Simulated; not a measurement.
RbYP₂O₇: ¹⁷O NMR of the central transition

Cell: a refined structure from the COD, its atoms then relaxed with PBE in this cell.

Space group P2_1/c (No. 14); a = 7.7060, b = 10.9270, c = 8.6490 Å, β = 105.31°.

```
site  Wyckoff  site symmetry       x       y       z
  Rb       4e              1  0.1899  0.3160  0.0586
   Y       4e              1  0.2314  0.5952  0.7522
  P9       4e              1  0.4440  0.6415  0.1881
 P13       4e              1  0.1339  0.9008  0.8148
 O17       4e              1  0.3399  0.9263  0.8068
 O21       4e              1  0.0767  0.7270  0.2457
 O25       4e              1  0.6339  0.5873  0.2357
 O29       4e              1  0.1374  0.5901  0.4903
 O33       4e              1  0.3385  0.6088  0.0178
 O37       4e              1  0.0178  0.4991  0.2127
 O41       4e              1  0.4518  0.7785  0.2261
```

One atom of each set is listed.

Method: Kohn–Sham DFT, r2SCAN, plane waves and PAW, scalar-relativistic, 500 eV cutoff, Γ-centred 4×3×3 k-points, Fermi–Dirac smearing 0.02 eV.

¹⁷O has I = 5/2 and Q = -25.58 mb (Pyykkö 2018); at 21.1 T its Larmor frequency is ν₀ = 121.8 MHz. Only the quadrupole interaction is simulated: positions count from each site's isotropic chemical shift, and J coupling is left out, as are shift anisotropy and dipolar coupling, which fast spinning averages.

Q: Give C_Q, η, the quadrupolar product P_Q = |C_Q|(1 + η²/3)^½, the second-order isotropic shift and the breadth of the pattern (fast magic-angle spinning) for each O site.

A: 

```json
{"site": "O17", "first shell": "2 P at 1.63–1.64 Å, angle 126°", "C_Q (MHz)": "-8.00", "η": "0.57", "P_Q (MHz)": "8.42", "δ_QIS (ppm)": "-28.7", "breadth (kHz)": "8.10"}
{"site": "O21", "first shell": "1 P at 1.54 Å, 1 Y at 2.27 Å, angle 132°; also 2 Rb at 2.92–3.14 Å", "C_Q (MHz)": "-5.44", "η": "0.18", "P_Q (MHz)": "5.47", "δ_QIS (ppm)": "-12.1", "breadth (kHz)": "3.31"}
{"site": "O25", "first shell": "1 P at 1.53 Å, 1 Y at 2.24 Å, angle 139°; also 1 Rb at 3.16 Å", "C_Q (MHz)": "-5.44", "η": "0.16", "P_Q (MHz)": "5.46", "δ_QIS (ppm)": "-12.1", "breadth (kHz)": "3.29"}
{"site": "O29", "first shell": "1 P at 1.52 Å, 1 Y at 2.19 Å, angle 162°", "C_Q (MHz)": "-5.50", "η": "0.20", "P_Q (MHz)": "5.54", "δ_QIS (ppm)": "-12.4", "breadth (kHz)": "3.41"}
{"site": "O33", "first shell": "1 P at 1.52 Å, 1 Y at 2.23 Å, angle 165°", "C_Q (MHz)": "-5.53", "η": "0.08", "P_Q (MHz)": "5.54", "δ_QIS (ppm)": "-12.4", "breadth (kHz)": "3.32"}
{"site": "O37", "first shell": "1 P at 1.54 Å, 1 Y at 2.27 Å, angle 129°; also 2 Rb at 2.91–3.19 Å", "C_Q (MHz)": "-5.44", "η": "0.10", "P_Q (MHz)": "5.45", "δ_QIS (ppm)": "-12.0", "breadth (kHz)": "3.24"}
{"site": "O41", "first shell": "1 P at 1.53 Å, 1 Y at 2.25 Å, angle 129°; also 1 Rb at 2.92 Å", "C_Q (MHz)": "-5.55", "η": "0.17", "P_Q (MHz)": "5.58", "δ_QIS (ppm)": "-12.6", "breadth (kHz)": "3.44"}
```

δ_QIS = −(ν_Q²/30ν₀²)[I(I+1) − 3/4](1 + η²/3) × 10⁶ ppm with ν_Q = 3|C_Q|/[2I(2I−1)]; it falls as 1/B₀² in ppm, and the breadth as 1/B₀ in kHz.

At O21, O25, O29, O33, O37 and O41 V_zz points along the shorter of its two bonds, to P (within 4°) in each case. At O17 V_zz runs parallel to the line that joins its two neighbours (within 1°).

The largest force is 0.7 eV/Å, so the atoms aren't at the calculated equilibrium and relaxing them would move these values. Without spin–orbit coupling (the program notes it for Y) the gradients can shift by some per cent, and by up to a factor of two, as the program warns. The database positions were far from equilibrium, so the relaxed structure may not be the compound's real one.

The run took 2.6 min of wall time (10 min of CPU time) and 5.2 GiB at its peak, on 4 threads of Arm Neoverse V1 (aarch64; 8 cores open to the job, memory cap 8.0 GiB, no GPU), a shared host with a load of 0.5 a core.
